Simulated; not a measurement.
Structure: PbS, CsCl type, at its r2SCAN minimum. Space group Pm-3m (No. 221), cubic; a = 3.635 Å in the conventional setting, 24.02 Å³ an atom. Around Pb lie 8 S at 3.15 Å; around S lie 8 Pb at 3.15 Å.

```yaml
crystal:
  lattice:
    - [3.63513, 0.00000, 0.00000]
    - [0.00000, 3.63513, 0.00000]
    - [0.00000, 0.00000, 3.63513]
  atoms:
    - { symbol: Pb, position: [0.00000, 0.00000, 0.00000] }
    - { symbol: S, position: [0.50000, 0.50000, 0.50000] }
```

The questions ask for values computed with an electronic-structure code on this geometry. (Calculated; non-magnetic; the phase may be known or hypothetical.)

Given (8×8×8 mesh): With LDA the bands overlap by 0.58 eV (counted from 1, band 10 peaks at k = (1/8, 1/8, 1/4) and band 11 bottoms out at R): no gap.

Task: What does PBE+SOC give for the gap (8×8×8 mesh)?

Result: With PBE+SOC the bands overlap by 1.48 eV (counted from 1, band 20 peaks at k = (1/8, 1/8, 1/4) and band 21 bottoms out at R): no gap. Spin-orbit coupling itself accounts for -1.03 eV.

Task: How does the gap change from LDA to r2SCAN (8×8×8)?

Result: With r2SCAN the bands overlap by 0.25 eV (counted from 1, band 10 peaks at k = (1/8, 1/8, 1/4) and band 11 bottoms out at R): no gap.

Task: What do these levels agree on?

Result: No level opens a gap, but no hybrid is among them, and semilocal functionals can close a real gap.

Only the levels marked +SOC include spin-orbit coupling.

Overlapping bands make a metal at that level, for which these meshes are coarse; small forces, stresses and energy differences are uncertain.

Where an edge lies off the special points, it is a point of the mesh or the k point where a search put PBE's edge or least direct gap, reused for the other functionals, whose own edges may lie a little apart.

Coordinates of k points refer to the reciprocal vectors of the primitive cell of the runs.

Set aside, since their points miss a band edge that the other levels read or their mesh is too coarse: PBE0.

Run times: 6 timed runs behind this (inputs of 2 atoms) took 1.2 to 6.6 s of wall time each (median 4.4 s), on 2 threads of Arm Neoverse V1. Of these: LDA single point, 1.2 s; PBE band structure, 1.4 s; r2SCAN single point, 2.9 s; r2SCAN relaxation, 5.9 s; PBE relaxation, 6.6 s. Launch command: `dft run input.yaml --threads 2 --pin off --max-ram 2211MiB --backend cpu --events-out ev --progress --plain --runs-dir out`. Each time covers all that its run computed. The hosts were shared, and the program was a development build.
